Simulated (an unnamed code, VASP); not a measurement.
# Cross-check of Ni10O (O/Ni(110)) between VASP and the unnamed code

Aim: how closely do two programs agree when they are given the same cell, functional and k mesh? Of the first pair: The structure shown is the start of the unnamed-code relaxation below; VASP solves that cell, so the two are compared at the walk's first step.

Method: plane waves, with VASP 6.6.1 beside it; PBE, in the unnamed code.

## Step 1: The starting structure

The cell holds 22 atoms: 20 Ni and 2 O. Cell: a = 7.040 Å, b = 4.978 Å, c = 23.361 Å, α = 90.0°, β = 90.0°, γ = 90.0°. Vacuum lies along c.

## Step 2: unnamed code: relaxation, PBE

The unnamed code runs on its default PAW (the set named soft_2) files.

The two programs are compared at the cell with which this relaxation starts, whose forces are those of its first step.

Contents of input.yaml:

```yaml
crystal:
  lattice:
    - [7.04, 0.0, 0.0]
    - [0.0, 4.9780317396, 0.0]
    - [0.0, 0.0, 23.3614697668]
  atoms:
    - { symbol: Ni, position: [0.0, 0.0, 0.3852497334], spin: 0.8 }
    - { symbol: Ni, position: [0.25, 0.25, 0.43852155], spin: 0.69 }
    - { symbol: Ni, position: [0.0, 0.0, 0.4904099325], spin: 0.72 }
    - { symbol: Ni, position: [0.25, 0.25, 0.5465702052], spin: 0.69 }
    - { symbol: Ni, position: [0.0, 0.0, 0.5933475036], spin: 0.8 }
    - { symbol: Ni, position: [0.0, 0.5, 0.3852497334], spin: 0.8 }
    - { symbol: Ni, position: [0.25, 0.75, 0.43852155], spin: 0.69 }
    - { symbol: Ni, position: [0.0, 0.5, 0.4904099325], spin: 0.72 }
    - { symbol: Ni, position: [0.25, 0.75, 0.5465702052], spin: 0.69 }
    - { symbol: Ni, position: [0.0, 0.5, 0.5933475036], spin: 0.8 }
    - { symbol: Ni, position: [0.5, 0.0, 0.3852497334], spin: 0.8 }
    - { symbol: Ni, position: [0.75, 0.25, 0.43852155], spin: 0.69 }
    - { symbol: Ni, position: [0.5, 0.0, 0.4904099325], spin: 0.72 }
    - { symbol: Ni, position: [0.75, 0.25, 0.5465702052], spin: 0.69 }
    - { symbol: Ni, position: [0.5, 0.0, 0.5933475036], spin: 0.8 }
    - { symbol: Ni, position: [0.5, 0.5, 0.3852497334], spin: 0.8 }
    - { symbol: Ni, position: [0.75, 0.75, 0.43852155], spin: 0.69 }
    - { symbol: Ni, position: [0.5, 0.5, 0.4904099325], spin: 0.72 }
    - { symbol: Ni, position: [0.75, 0.75, 0.5465702052], spin: 0.69 }
    - { symbol: Ni, position: [0.5, 0.5, 0.5933475036], spin: 0.8 }
    - { symbol: O, position: [0.25, 0.25, 0.6147502666] }
    - { symbol: O, position: [0.75, 0.75, 0.6147502666] }
magnetization:
  spin_polarized: true
kpoints:
  mp_grid: { grid: [5, 6, 1] }
hamiltonian:
  xc: pbe
scf:
  occupations: { method: fermi_dirac, width: 0.1 }
  convergence: { dr2_threshold: 1.0e-08 }
efield:
  axis: 3
  dipole_correction: true
  ramp_position: 0.97
  ramp_width: 0.06
relax:
  f_tol: 0.02
  max_steps: 60
  constraints: [{ sites: [0, 1, 5, 6, 10, 11, 15, 16] }]
output:
  bader: true
  dos: { projected: true, e_range: [-8, 4] }
  write_potential: true
  write_density: true
  volumetric_format: npy
```

The run is started by

```sh
> dft run input.yaml --threads 4 --pin off --max-ram 12288MiB --backend cpu --events-out ev --progress --plain --runs-dir out
```

Numbers of over 12 decimals in the logs are rounded to 6 here.

Output:

```text
Engine: dft, aarch64-unknown-linux-gnu
Pseudopotentials: kind: paw
Pseudopotential: Ni, paw, valence charge 18, recommended cutoff 420 eV (normal), Ni.paw
Pseudopotential: O, paw, valence charge 6, recommended cutoff 420 eV (normal), O.paw
Functional definition: PBE
  parameter kappa = 0.804
  parameter beta = 0.066725
  exchange = pbe_x(kappa = kappa, mu = beta*pi^2/3)
  correlation = pbe_c(beta = beta)
Crystal: 22 atoms, lattice volume = 818.711 Å³
Basis set: ecut = 420 eV, 16085 PW (Γ), exchange–correlation on 96×72×320 points (8 copies of the dense FFT grid, shifted against one another)
Bands: 233, of which v1, the nominal top of the filled ones, is band 186 counted from 1 (185 counted from 0)
Symmetry: 8 space group operations
k-points: 12 of 30
Non-local potential: Ni, projectors of the file, l = 0: 3, l = 1: 2, l = 2: 3, l = 3: 1
Non-local potential: O, projectors of the file, l = 0: 2, l = 1: 2, l = 2: 1
PAW form: soft (Blöchl's): semilocal exchange-correlation on the pseudo side does not see the compensation charge
PAW one-centre angular grid: Ni, 590 points (default); XC on 64 Gauss nodes
PAW one-centre angular grid: O, 110 points (default); XC on 64 Gauss nodes
Initial density: superposition of atomic densities (neutral atoms: chi_scale 0, normalization atom)
Starting moments: Σ|m| = 14.8 μB on 20 of 22 sites
Initial wavefunctions: pseudopotential atomic-orbital guess
Functional: x = pbe(κ = 0.804, μ = 0.219515), c = pbe(β = 0.066725)
SCF iter   1: F=—  HF=-117897.919959 eV  |F-HF|=—  |Δ(HF+E_count)|=         —  Δρ=3.06e-2 (↑2.52e-2 ↓3.06e-2)  dr2=2.67e1  dr2_m=1.34e0  M=15.710 μB ∫|m|=16.436 μB  β_m=1.00  ethr=3.10e-3  p=0.000 e·Å  D=1.83e-6 V/Å  ΔV_dip=-0.00 eV  dr2_dipole=8.63e-2  V_vac-E_F(+/−)=7.00/7.00 eV  ⟨swp⟩=10.5  Hψ=29257  notcnv=0  defer=376
Mixer restart at iter 1: flushing history
efield: sawtooth ramp at fractional position 0.9700 (set: `efield.ramp_position`, or a place that a band, a saddle search or an elastic batch's reference lends), width 0.0600; the density the first Hamiltonian is built on has a dipole p = 0.000 e·Å; the dipole correction subtracts the counter field D = 1.83e-6 V/Å, which shifts the + side's vacuum level by -0.00 eV against the − side's; the planar-averaged density in the ramp window peaks in size at 6.0e-6 e/Å³
preconditioner: auto → LDOS  [metal: Δε(μ)=0.011 eV  Ē_g=7.540 eV  σ=0.100 eV  W_gap=0.03  n_scr=182 (ndim 8)  ℏωp=18.9 eV  f_vac=0.652  D(μ)=40.77/eV (n_scr^D=380)]
spin=Collinear: LDOS preconditioning applied to the charge; magnetization (m = ρ↑ − ρ↓) channel mixes plain (no charge-response kernel on spin).
SCF iter   2: F=—  HF=-117900.248710 eV  |F-HF|=—  |Δ(HF+E_count)|=    2.33e0  Δρ=1.75e-2 (↑1.75e-2 ↓1.54e-2)  dr2=8.17e0  dr2_m=3.71e-2  M=15.426 μB ∫|m|=16.764 μB  β_m=0.34  ethr=3.10e-3  p=0.084 e·Å  D=1.87e-2 V/Å  ΔV_dip=-0.44 eV  dr2_dipole=2.46e-1  V_vac-E_F(+/−)=5.56/6.00 eV  ⟨swp⟩=2.6  Hψ=9492  notcnv=0  defer=563
density mixer auto → msr1: a metal under ldos (density of states about μ 3.56 of a free-electron gas's, 182 screened modes)
SCF iter   3: F=—  HF=-117908.955819 eV  |F-HF|=—  |Δ(HF+E_count)|=    8.71e0  Δρ=9.71e-3 (↑9.71e-3 ↓8.04e-3)  dr2=2.61e0  dr2_m=7.79e-2  M=15.279 μB ∫|m|=16.844 μB  β_m=0.40  ethr=2.20e-3  p=0.085 e·Å  D=1.89e-2 V/Å  ΔV_dip=-0.44 eV  dr2_dipole=1.86e-1  V_vac-E_F(+/−)=4.88/5.32 eV  ⟨swp⟩=2.3  Hψ=8423  notcnv=0  defer=563
SCF iter   4: F=—  HF=-117914.093851 eV  |F-HF|=—  |Δ(HF+E_count)|=    5.14e0  Δρ=8.26e-3 (↑5.84e-3 ↓8.26e-3)  dr2=1.22e0  dr2_m=1.53e-1  M=14.791 μB ∫|m|=16.543 μB  β_m=0.70  ethr=7.01e-4  p=0.054 e·Å  D=1.19e-2 V/Å  ΔV_dip=-0.28 eV  dr2_dipole=1.02e-1  V_vac-E_F(+/−)=4.60/4.88 eV  ⟨swp⟩=2.3  Hψ=7007  notcnv=0  defer=572
SCF iter   5: F=—  HF=-117916.721716 eV  |F-HF|=—  |Δ(HF+E_count)|=    2.63e0  Δρ=5.54e-3 (↑5.54e-3 ↓5.29e-3)  dr2=3.87e-1  dr2_m=6.91e-2  M=13.877 μB ∫|m|=15.668 μB  β_m=0.66  ethr=3.27e-4  p=0.011 e·Å  D=2.51e-3 V/Å  ΔV_dip=-0.06 eV  dr2_dipole=3.03e-3  V_vac-E_F(+/−)=4.56/4.62 eV  ⟨swp⟩=2.1  Hψ=9845  notcnv=0  defer=572
SCF iter   6: F=—  HF=-117916.650254 eV  |F-HF|=—  |Δ(HF+E_count)|=   7.15e-2  Δρ=4.47e-3 (↑1.40e-3 ↓4.47e-3)  dr2=1.26e-1  dr2_m=4.14e-2  M=13.612 μB ∫|m|=15.360 μB  β_m=0.83  ethr=1.04e-4  p=-0.011 e·Å  D=-2.36e-3 V/Å  ΔV_dip=0.06 eV  dr2_dipole=1.63e-3  V_vac-E_F(+/−)=4.69/4.64 eV  ⟨swp⟩=2.4  Hψ=10604  notcnv=0  defer=591
SCF iter   7: F=—  HF=-117916.689513 eV  |F-HF|=—  |Δ(HF+E_count)|=         —  Δρ=2.98e-3 (↑2.60e-3 ↓2.98e-3)  dr2=5.99e-2  dr2_m=3.96e-2  M=12.914 μB ∫|m|=14.573 μB  β_m=0.83  ethr=3.40e-5  p=-0.018 e·Å  D=-3.98e-3 V/Å  ΔV_dip=0.09 eV  dr2_dipole=3.39e-4  V_vac-E_F(+/−)=4.59/4.50 eV  ⟨swp⟩=2.0  Hψ=8796  notcnv=0  defer=591
[...]
k-point 2 ↑: bands = [... 182 lower, 0.8203, 0.8389, 0.8771, 0.9031, 0.9981, 1.0398, 1.0456, 1.0564, ... 43 higher]
  k-point 11 ↓: bands = [... 182 lower, 1.7423, 1.7423, 1.7914, 1.7914, 1.8145, 1.8145, 1.8632, 1.8632, ... 43 higher]
--- Relaxed structure (5 steps of the walk, 5 accepted, 0 SCFs on fresh bases) ---
  F+E_penalty+E_count = -117918.02800327 eV   max|allowed force component| = 1.165e-2 eV/Å
  atoms:
    - { symbol: Ni, position: [0.0, 0.0, 0.3852497334] }
    - { symbol: Ni, position: [0.25, 0.25, 0.43852155] }
    - { symbol: Ni, position: [0, 0.0, 0.490418] }
    - { symbol: Ni, position: [0.25, 0.25, 0.545218] }
    - { symbol: Ni, position: [0, 0, 0.598297] }
    - { symbol: Ni, position: [0.0, 0.5, 0.3852497334] }
    - { symbol: Ni, position: [0.25, 0.750000, 0.43852155] }
    - { symbol: Ni, position: [0.0, 0.5, 0.490418] }
    - { symbol: Ni, position: [0.25, 0.750000, 0.544056] }
    - { symbol: Ni, position: [0.0, 0.5, 0.598297] }
    - { symbol: Ni, position: [0.5, 0.0, 0.3852497334] }
    - { symbol: Ni, position: [0.750000, 0.25, 0.43852155] }
    - { symbol: Ni, position: [0.5, 0, 0.490418] }
    - { symbol: Ni, position: [0.750000, 0.25, 0.544056] }
    - { symbol: Ni, position: [0.5, 0, 0.598297] }
    - { symbol: Ni, position: [0.5, 0.5, 0.3852497334] }
    - { symbol: Ni, position: [0.750000, 0.750000, 0.43852155] }
    - { symbol: Ni, position: [0.5, 0.5, 0.490418] }
    - { symbol: Ni, position: [0.750000, 0.750000, 0.545218] }
    - { symbol: Ni, position: [0.5, 0.5, 0.598297] }
    - { symbol: O, position: [0.25, 0.25, 0.623824] }
    - { symbol: O, position: [0.750000, 0.750000, 0.623824] }
--- Bader charges: 22 sites ---
  site symbol  charge [e]  shift [e]    m [muB]
     0     Ni      0.0105     0.0002     0.8245
     1     Ni     -0.0342     0.0001     0.6297
     2     Ni      0.0320     0.0001     0.7213
     3     Ni      0.1976     0.0038     0.4911
     4     Ni      0.3423     0.0005     0.7033
     5     Ni      0.0105     0.0002     0.8245
     6     Ni     -0.0205     0.0002     0.6517
     7     Ni      0.0320     0.0001     0.7213
     8     Ni      0.0164     0.0005     0.7036
     9     Ni      0.3423     0.0005     0.7033
    10     Ni      0.0105     0.0002     0.8245
    11     Ni     -0.0205     0.0002     0.6517
    12     Ni      0.0320     0.0001     0.7213
    13     Ni      0.0164     0.0005     0.7036
    14     Ni      0.3423     0.0005     0.7033
    15     Ni      0.0105     0.0002     0.8245
    16     Ni     -0.0343     0.0001     0.6297
    17     Ni      0.0320     0.0001     0.7213
    18     Ni      0.1976     0.0038     0.4911
    19     Ni      0.3423     0.0005     0.7033
    20      O     -0.9288     0.0022     0.1312
    21      O     -0.9288     0.0022     0.1312
  estimated error of the sums over rays = 6.2e-4 e
```

The job ended after 26 min (4 threads of Arm Neoverse V1, shared host; peak memory 6.3 GiB).

[end of part 1 of 3]

[Lines on the potential files, build, host, timing and source positions are cut from VASP's logs without a mark.]

[Logs are printed without paths, hosts, clocks, repeated set-up lines and the standing remarks that a program may print on its own settings, such as how far it seeks lower states.]

[Hosts, paths, dates, database ids (printed as entryN), source tags and the programs' standing remarks are cut or masked in the printed files.]

[VASP runs that did not converge can be left out without a line of their own.]
